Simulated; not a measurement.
Theory: DFT PBE, scalar-relativistic, plane waves, PAW. Settings: cutoff 420 eV, Γ-centred meshes spaced at most about 0.3 Å⁻¹, and about 0.25 Å⁻¹ or finer for metals (2π included), Gaussian smearing. No spin polarisation.

Temperature and zero-point effects are left out.

Two relaxed structures of SiGe₃Ru:

A.

```xyz
5
Lattice="3.4340 0.0000 0.0000 0.0000 3.4340 0.0000 0.0000 0.0000 7.6995" Properties=species:S:1:pos:R:3 pbc="T T T"
Si    0.0000    0.0000    3.8498
Ge    1.7170    1.7170    2.5073
Ge    1.7170    1.7170    5.1923
Ge    0.0000    0.0000    0.0000
Ru    1.7170    1.7170    0.0000
```

B.

```xyz
5
Lattice="3.9207 0.0000 0.0000 0.0000 3.9207 0.0000 0.0000 0.0000 6.6095" Properties=species:S:1:pos:R:3 pbc="T T T"
Si    0.0000    0.0000    1.0860
Ge    0.0000    1.9604    2.9887
Ge    1.9604    0.0000    2.9887
Ge    1.9604    1.9604    0.2390
Ru    1.9604    1.9604    4.4137
```

Question: Which would you expect to be lower, and how large is the difference?

Answer: A is lower, by 245 meV/atom. A has space group P4/mmm (No. 123), 18.2 Å³/atom and no gap on its mesh; B has space group P4mm (No. 99), 20.3 Å³/atom and no gap. Counting Ge or Si atoms around Ru (for each partner element, those within 1.25 times its shortest distance or 1.15 times the sum of covalent radii, where it is the nearest in units of that sum or under 1.3), A has Ru 6 and B has Ru 5. The denser one is the lower, and pressure would at first widen the difference. Even the lower one lies +0.22 eV/atom against the reference forms of the elements (uncorrected), so neither is stable at this level. In A, Si is surrounded by 8 Ge at 2.77 Å; Ge on a site of symmetry 4mm is surrounded by 1 Ru at 2.51 Å, 1 Ge at 2.69 Å and 4 Si at 2.77 Å; Ru is surrounded by 6 Ge at 2.43–2.51 Å; 1 more site not described. In B, Si is surrounded by 4 Ge at 2.73 Å and 4 Ge at 2.90 Å; Ge on a site of symmetry 2mm is surrounded by 2 Ru at 2.42 Å, 2 Si at 2.73 Å and 4 Ge at 2.77 Å; around Ru lie 5 Ge at 2.42–2.43 Å; 1 more site not described. Both come from invented guesses. The lowest form computed isn't among them: it has space group P-6c2 (No. 188), 17.5 Å³/atom and lies 45 meV/atom below the best shown.

Cells relaxed within their symmetry can be saddle points. Some structure types and database cells were kept out of the candidates from the start, so a known form may be missing.
